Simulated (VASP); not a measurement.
# BaHf2O3 (P-3m1) in VASP: reference runs

Aim: a first look at BaHf2O3 with PBE, on the cell as given.

All numbers are computed with VASP 6.6.1; they aren't measurements. Logs are shortened: lines on timing, memory, paths and dates and some standing lists are left out, and cuts for length are marked.

## 1. The structure

It takes space group P-3m1 (No. 164, trigonal). The conventional cell has a = 4.405 Å, b = 4.405 Å, c = 6.988 Å, α = 90.00°, β = 90.00°, γ = 120.00°. Around Ba (site symmetry -3m) lie 6 Hf at 3.09 Å and 8 O at 3.49 to 3.54 Å. Hf (site symmetry 3m) has 4 O at 2.64 to 2.77 Å as nearest neighbours. O (site symmetry 3m) has 4 Hf at 2.64 to 2.77 Å and 3 O at 2.74 Å as nearest neighbours. O (site symmetry -3m) is surrounded by 6 O at 2.74 Å and 6 Hf at 3.08 Å.

The cell was built by a generator and needn't be a form met in nature.

## 2. Single point, PBE

Input file INCAR:

```
SYSTEM = BaHf2O3
ALGO = Normal
EDIFF = 1E-7
ENCUT = 520
GGA = PE
ISIF = 2
ISMEAR = -1
LASPH = .TRUE.
LCHARG = .FALSE.
LREAL = .FALSE.
LWAVE = .FALSE.
NBANDS = 33
NELM = 60
PREC = Accurate
SIGMA = 0.05
```

Input file KPOINTS:

```
k-points
0
G
  7 7 4
  0 0 0
```

Input file POSCAR:

```
BaHf2O3
1.0
    4.4045494400      0.0000000000      0.0000000000
   -2.2022747200      3.8144517100      0.0000000000
    0.0000000000      0.0000000000      6.9879166800
Ba Hf O
1 2 3
Direct
    0.0000000000      0.0000000000      0.0000000000
    0.6666666700      0.3333333300      0.2512828100
    0.3333333300      0.6666666700      0.7487171900
    0.6666666700      0.3333333300      0.6477103200
    0.3333333300      0.6666666700      0.3522896800
    0.0000000000      0.0000000000      0.5000000000
```

Potentials or basis: VASP PAW PBE potentials, release 64 (Ba_sv, Hf_pv, O).

The run is started by

```bash
cat potpaw_PBE.64/Ba_sv/POTCAR potpaw_PBE.64/Hf_pv/POTCAR potpaw_PBE.64/O/POTCAR > POTCAR
mpirun -np 1 vasp_std > vasp.out
```

OUTCAR:

```text
SYSTEM = BaHf2O3
   EDIFF = 1E-7
   ENCUT = 520
   GGA = PE
   ISIF = 2
   ISMEAR = -1
   LASPH = .TRUE.
   LREAL = .FALSE.
   NELM = 60
   PREC = Accurate

 ion  position               nearest neighbor table
   1  0.000  0.000  0.000-   2 3.09   3 3.09   2 3.09   3 3.09   2 3.09   3 3.09
   2  0.667  0.333  0.251-   5 2.64   5 2.64   5 2.64   4 2.77   1 3.09   1 3.09   1 3.09
   3  0.333  0.667  0.749-   4 2.64   4 2.64   4 2.64   5 2.77   1 3.09   1 3.09   1 3.09
   4  0.667  0.333  0.648-   3 2.64   3 2.64   3 2.64   2 2.77
   5  0.333  0.667  0.352-   2 2.64   2 2.64   2 2.64   3 2.77
   6  0.000  0.000  0.500-

  LATTYP: Found a hexagonal cell.
 ALAT       =     4.4045494400
 C/A-ratio  =     1.5865224753

  Lattice vectors:

 A1 = (   4.4045494400,   0.0000000000,   0.0000000000)
 A2 = (  -2.2022747200,   3.8144517100,   0.0000000000)
 A3 = (   0.0000000000,   0.0000000000,   6.9879166800)

Analysis of symmetry for initial positions (statically):
=====================================================================
 Subroutine PRICEL returns:
 Original cell was already a primitive cell.

 Routine SETGRP: Setting up the symmetry group for a
 hexagonal supercell.

 Subroutine GETGRP returns: Found 12 space group operations
 (whereof 12 operations were pure point group operations)
 out of a pool of 24 trial point group operations.

The static configuration has the point symmetry D_3d.

Analysis of symmetry for dynamics (positions and initial velocities):
=====================================================================
 Subroutine PRICEL returns:
 Original cell was already a primitive cell.

 Routine SETGRP: Setting up the symmetry group for a
 hexagonal supercell.

 Subroutine GETGRP returns: Found 12 space group operations
 (whereof 12 operations were pure point group operations)
 out of a pool of 24 trial point group operations.

The dynamic configuration has the point symmetry D_3d.

 Subroutine INISYM returns: Found 12 space group operations
 (whereof 12 operations are pure point group operations),
 and found     1 'primitive' translations

----------------------------------------------------------------------------------------

                                     Primitive cell

  volume of cell :     117.4036

  direct lattice vectors                    reciprocal lattice vectors
     4.404549440  0.000000000  0.000000000     0.227037978  0.131080438  0.000000000
    -2.202274720  3.814451710  0.000000000     0.000000000  0.262160876  0.000000000
     0.000000000  0.000000000  6.987916680     0.000000000  0.000000000  0.143104168

  length of vectors
     4.404549440  4.404549442  6.987916680     0.262160876  0.262160876  0.143104168

  position of ions in fractional coordinates (direct lattice)
     0.000000000  0.000000000  0.000000000
     0.666666670  0.333333330  0.251282810
     0.333333330  0.666666670  0.748717190
     0.666666670  0.333333330  0.647710320
     0.333333330  0.666666670  0.352289680
     0.000000000  0.000000000  0.500000000

  ion indices of the primitive-cell ions
   primitive index   ion index
                 1           1
                 2           2
                 3           3
                 4           4
                 5           5
                 6           6

----------------------------------------------------------------------------------------

 KPOINTS: k-points

Automatic generation of k-mesh.
 Grid dimensions read from file:
 generate k-points for:    7    7    4

 Generating k-lattice:

  Cartesian coordinates                     Fractional coordinates (reciprocal lattice)
     0.032433997  0.018725777  0.000000000     0.142857143  0.000000000  0.000000000
     0.000000000  0.037451554  0.000000000     0.000000000  0.142857143  0.000000000
     0.000000000  0.000000000  0.035776042     0.000000000  0.000000000  0.250000000

  Length of vectors
     0.037451554  0.037451554  0.035776042

  Shift w.r.t. Gamma in fractional coordinates (k-lattice)
     0.000000000  0.000000000  0.000000000

 Subroutine IBZKPT returns following result:
 ===========================================

 Found     28 irreducible k-points:

 Following reciprocal coordinates:
            Coordinates               Weight
  0.000000  0.000000  0.000000      1.000000
  0.142857 -0.000000  0.000000      6.000000
  0.285714  0.000000  0.000000      6.000000
  0.428571 -0.000000  0.000000      6.000000
  0.142857  0.142857  0.000000      6.000000
  0.285714  0.142857  0.000000     12.000000
[... 16 lines left out ...]
  0.285714  0.000000  0.500000      6.000000
  0.428571 -0.000000  0.500000      6.000000
 [... further k-points ...]
   k-points           NKPTS =     28   k-points in BZ     NKDIM =     28   number of bands    NBANDS=     33
   number of dos      NEDOS =    301   number of ions     NIONS =      6
   total plane-waves  NPLWV =  69984
   dimension x,y,z NGX =    36 NGY =   36 NGZ =   54
   dimension x,y,z NGXF=    72 NGYF=   72 NGZF=  108
   ions per type =               1   2   3
   NGX,Y,Z   is equivalent  to a cutoff of  13.59, 13.59, 12.85 a.u.
   NGXF,Y,Z  is equivalent  to a cutoff of  27.18, 27.18, 25.69 a.u.
 SYSTEM =  BaHf2O3
   PREC   = accura    normal or accurate (medium, high low for compatibility)
   ISTART =      0    job   : 0-new  1-cont  2-samecut
   ICHARG =      2    charge: 1-file 2-atom 10-const
   ISPIN  =      1    spin polarized calculation?
   LNONCOLLINEAR =      F non collinear calculations
   LSORBIT =      F    spin-orbit coupling
   LASPH  =      T    aspherical Exc in radial PAW
   ENCUT  =  520.0 eV  38.22 Ry    6.18 a.u.   8.19  8.19 12.99*2*pi/ulx,y,z
   NELM   =     60;   NELMIN=  2; NELMDL= -5     # of ELM steps
   EDIFF  = 0.1E-06   stopping-criterion for ELM
   LREAL  =      F    real-space projection
   EDIFFG = 0.1E-05   stopping-criterion for IOM
   NSW    =      0    number of steps for IOM
   IBRION =     -1    ionic relax: 0-MD 1-quasi-New 2-CG
   NFREE  =      0    steps in history (QN), initial steepest desc. (CG)
   ISIF   =      2    stress and relaxation
   ISYM   =      2    0-nonsym 1-usesym 2-fastsym
   POTIM  = 0.5000    time-step for ionic-motion
   TEBEG  =    0.0;   TEEND  =   0.0 temperature during run
   PSTRESS=    0.0 pullay stress
   NELECT =      48.0000    total number of electrons
   NUPDOWN=      -1.0000    fix difference up-down
   EMIN   =  10.00;   EMAX   =-10.00  energy-range for DOS
   EFERMI =   0.00;   METHOD = LEGACY
   ISMEAR =    -1;   SIGMA  =   0.05  broadening in eV -4-tet -1-fermi 0-gaus
   EFERMI_NEDOS =   21; number of points for ismear=-14 and -15
   IALGO  =     38    algorithm
   IMIX   =      4    mixing-type and parameters
     AMIX     =   0.40;   BMIX     =  1.00
     AMIX_MAG =   1.60;   BMIX_MAG =  1.00
  volume/ion in A,a.u.               =      19.57       132.05
  Fermi-wavevector in a.u.,A,eV,Ry     =   1.215052  2.296115 20.086974  1.476351
  Thomas-Fermi vector in A             =   2.350452
   LORBIT       =      0    0 simple, 1 ext, 2 COOP (PROOUT), +10 PAW based schemes
   GGA     = PE    functional components
   LHFCALC =     F    Hartree Fock is set to
   AEXX    =    0.0000 exact exchange contribution
   IVDW    =     0    specifies the selected vdW correction
   LEPSILON=     F    determine dielectric tensor
   LRPA    =     F    only Hartree local field effects (RPA)
 non-spin polarized calculation
  energy-cutoff  :      520.00
  volume of cell :      117.40
 maximum number of plane-waves:      3176
 NGX is ok and might be reduce to    36
   NGX = 17   NGY = 17   NGZ = 25

 number of electron      48.0000002 magnetization

 Free energy of the ion-electron system (eV)
  ---------------------------------------------------
  ext. energy  EPLUGINS =         0.00000000
  ---------------------------------------------------
  free energy    TOTEN  =       -36.45487254 eV

  energy without entropy =      -36.40600264  energy(sigma->0) =      -36.43043759

 E-fermi :   3.0096     XC(G=0): -10.1487

 val. band max:        2.9877267522   @ k =   0.2857   0.0000   0.5000
 cond. band min:       3.0179581009   @ k =   0.2857   0.0000   0.2500
 fundamental gap:      0.0302313487
 Fermi energy:         3.0096138471

 k-point     1 :       0.0000    0.0000    0.0000
  band No.  band energies     occupation
      1     -29.4702      2.00000
      2     -29.4702      2.00000
      3     -29.4672      2.00000
      4     -29.4672      2.00000
      5     -29.3544      2.00000
      6     -29.3135      2.00000
[... 25 lines left out ...]
     32       5.7122      0.00000
     33       5.7122      0.00000

 k-point     2 :       0.1429   -0.0000    0.0000
  band No.  band energies     occupation
      1     -29.4754      2.00000
      2     -29.4720      2.00000
      3     -29.4716      2.00000
      4     -29.4674      2.00000
      5     -29.3501      2.00000
      6     -29.3141      2.00000
[... 25 lines left out ...]
     32       5.4089      0.00000
     33       5.6433      0.00000

 k-point     3 :       0.2857    0.0000    0.0000
  band No.  band energies     occupation
      1     -29.4898      2.00000
      2     -29.4797      2.00000
      3     -29.4744      2.00000
      4     -29.4683      2.00000
      5     -29.3404      2.00000
      6     -29.3160      2.00000
[... 25 lines left out ...]
     32       5.4066      0.00000
     33       5.5324      0.00000

 k-point     4 :       0.4286   -0.0000    0.0000
  band No.  band energies     occupation
      1     -29.5013      2.00000
      2     -29.4855      2.00000
      3     -29.4765      2.00000
      4     -29.4692      2.00000
      5     -29.3309      2.00000
      6     -29.3196      2.00000
[... 25 lines left out ...]
     32       5.3608      0.00000
     33       5.4444      0.00000

 k-point     5 :       0.1429    0.1429    0.0000
  band No.  band energies     occupation
      1     -29.4844      2.00000
      2     -29.4793      2.00000
      3     -29.4724      2.00000
      4     -29.4692      2.00000
      5     -29.3432      2.00000
      6     -29.3153      2.00000
[... 604 lines left out ...]
 k-point    22 :       0.1429   -0.0000    0.5000
  band No.  band energies     occupation
      1     -29.4756      2.00000
      2     -29.4722      2.00000
      3     -29.4701      2.00000
      4     -29.4690      2.00000
      5     -29.3395      2.00000
      6     -29.3246      2.00000
[... 25 lines left out ...]
     32       5.3867      0.00000
     33       5.6103      0.00000

 k-point    23 :       0.2857    0.0000    0.5000
  band No.  band energies     occupation
      1     -29.4898      2.00000
      2     -29.4806      2.00000
      3     -29.4723      2.00000
      4     -29.4704      2.00000
      5     -29.3321      2.00000
      6     -29.3236      2.00000
[... 25 lines left out ...]
     32       5.3197      0.00000
     33       5.5614      0.00000

 k-point    24 :       0.4286   -0.0000    0.5000
  band No.  band energies     occupation
      1     -29.5005      2.00000
      2     -29.4873      2.00000
      3     -29.4740      2.00000
      4     -29.4717      2.00000
      5     -29.3261      2.00000
      6     -29.3233      2.00000
[... 25 lines left out ...]
     32       5.2840      0.00000
     33       5.3388      0.00000

 [... further k-points ...]

------------------------ aborting loop because EDIFF is reached ----------------------------------------

  FORCE on cell =-STRESS in cart. coord.  units (eV):
  Direction    XX          YY          ZZ          XY          YZ          ZX
  --------------------------------------------------------------------------------------
  -------------------------------------------------------------------------------------
  Total      -10.9320246    -10.9320246    -17.1781548      0.0000000      0.0000000     -0.0000000
  in kB     -149.1866128   -149.1866130   -234.4259936      0.0000000      0.0000000     -0.0000000
  external PRESSURE =    -177.5997398 kB  Pullay stress =       0.0000000 kB

 VOLUME and BASIS-vectors are now :
 -----------------------------------------------------------------------------
  energy-cutoff  :      520.00
  volume of cell :      117.40
      direct lattice vectors                 reciprocal lattice vectors
     4.404549440  0.000000000  0.000000000     0.227037978  0.131080438  0.000000000
    -2.202274720  3.814451710  0.000000000     0.000000000  0.262160876  0.000000000
     0.000000000  0.000000000  6.987916680     0.000000000  0.000000000  0.143104168

 POSITION                                       TOTAL-FORCE (eV/Angst)
 -----------------------------------------------------------------------------------
      0.00000      0.00000      0.00000         0.000000      0.000000      0.000000
      2.20227      1.27148      1.75594         0.000000      0.000000      7.032901
     -0.00000      2.54297      5.23197        -0.000000     -0.000000     -7.032901
      2.20227      1.27148      4.52615         0.000000     -0.000000      2.582960
     -0.00000      2.54297      2.46177        -0.000000      0.000000     -2.582960
      0.00000      0.00000      3.49396         0.000000      0.000000      0.000000
 -----------------------------------------------------------------------------------
    total drift:                               -0.000000      0.000000      0.000000

  FREE ENERGIE OF THE ION-ELECTRON SYSTEM (eV)
  ---------------------------------------------------
  free  energy   TOTEN  =       -36.4548725418 eV

  energy  without entropy=      -36.4060026443  energy(sigma->0) =      -36.43043759
```

Run time: 3.9 min. Hardware: 1 thread of Intel Xeon Platinum 8259CL at 2.50GHz (Skylake/Cascade Lake), shared host; peak memory 0.31 GiB.

What came out:

| Quantity | Value |
| --- | --- |
| Free energy | -36.4549 eV |
| Pressure | -17.8 GPa |
| Largest force | 7.033 eV/Å |
| Band gap on the k mesh | none (metal or under the smearing width) |

Forces on the atoms (eV/Å):
```
Ba   0.000  0.000  0.000
Hf   0.000  0.000  7.033
Hf   0.000  0.000 -7.033
O    0.000  0.000  2.583
O    0.000  0.000 -2.583
O    0.000  0.000  0.000
```

Caveat: so large a pressure means that the cell lies far from this level's equilibrium, or that cutoff or potentials fall short; forces of over 1 eV/Å show positions far from the minimum, so gaps and moduli don't describe the material at rest. Spin-orbit coupling is left out, which matters for the levels of Ba, Hf.
